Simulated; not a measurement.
All numbers below come from DFT PBE, scalar-relativistic, plane waves, PAW. Settings: cutoff 420 eV, Γ-centred meshes spaced at most about 0.3 Å⁻¹, and about 0.25 Å⁻¹ or finer for metals (2π included), Gaussian smearing. No spin polarisation.

These are static total energies at zero pressure.

**Question.** Which of these relaxed structures of SnGe₂ is the lowest in energy?
A.

```
Sn Ge
1.0
     0.00000    3.39481    3.39481
     3.39481    0.00000    3.39481
     3.39481    3.39481    0.00000
Sn Ge
1 2
Cartesian
  0.0000 0.0000 0.0000
  1.6974 1.6974 1.6974
  5.0922 5.0922 5.0922
```

B.

```
Sn Ge
1.0
     4.29229    0.00000    0.00000
    -2.14614    3.71723    0.00000
     0.00000    0.00000   10.53351
Sn Ge
2 4
Direct
  0.00000 0.00000 0.86360
  0.00000 0.00000 0.13640
  0.33333 0.66667 0.77339
  0.66667 0.33333 0.22661
  0.33333 0.66667 0.53630
  0.66667 0.33333 0.46370
```

C.

```
Sn Ge
1.0
    -2.69065    2.69065    4.62454
     2.69065   -2.69065    4.62454
     2.69065    2.69065   -4.62454
Sn Ge
2 4
Direct
  0.00000 0.00000 0.00000
  0.75000 0.25000 0.50000
  0.64456 0.64456 0.00000
  0.39456 0.89456 0.50000
  0.35544 0.35544 0.00000
  0.10544 0.60544 0.50000
```

D.

```
Sn Ge
1.0
     2.62204    1.51383    2.81419
    -2.62204    1.51383    2.81419
     0.00000   -3.02767    2.81419
Sn Ge
1 2
Cartesian
  0.0000 0.0000 0.0000
  0.0000 0.0000 2.8974
  0.0000 0.0000 5.5452
```

**Answer.** B. The next of these, C, lies 135 meV/atom higher. Forms: B P-3m1; C I4_1/amd; D R-3m; A fluorite type, Fm-3m. Counting Ge atoms around Sn (those within 1.25 times the shortest such distance or 1.15 times the sum of covalent radii; a plus sign parts nearer from farther groups): B has Sn 3; C has Sn 4+2; D has Sn 8; A has Sn 8. All come from invented guesses. Even the lowest of the cells shown lies +0.04 eV/atom against the elements.

The k mesh leaves some 4 meV/atom of noise in the energy of each metallic cell. Cells relaxed within their symmetry can be saddle points. Some candidate types were left out of the draw beforehand, so a known form may be missing.
